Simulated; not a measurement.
A single layer of IrO₂ after relaxation (a trial structure of the 1H type):

```
Ir O
1.0
     2.95571    0.00000    0.00000
    -1.47786    2.55972    0.00000
     0.00000    0.00000   32.00000
Ir O
1 2
Cartesian
  0.0000 0.0000 16.0000
  0.0000 1.7065 17.2284
  0.0000 1.7065 14.7716
```

Computed with DFT PBE+D3(BJ), scalar-relativistic, plane waves, PAW. Cutoff 420 eV; k points 18×18×1 on the computed 3-atom cell (Γ-centred); Gaussian smearing, width 0.10 eV; collinear spin from starting moments -1.02 -0.33 -0.33 μB. The sheet is isolated along c (Coulomb cut-off).

For the sheet, the band gap on the sampled k points is none (metal), the work function is 6.41 eV and the moment is -1.88 μB per cell. The bader charges (e) is Ir1 1.42, O2 -0.71, O3 -0.71.

Spin-orbit coupling is left out, which matters for the bands of heavy elements.

Cost: 1 run of about 1.4 core-minutes, on AMD EPYC 9R45 (Zen 5) (shared hosts).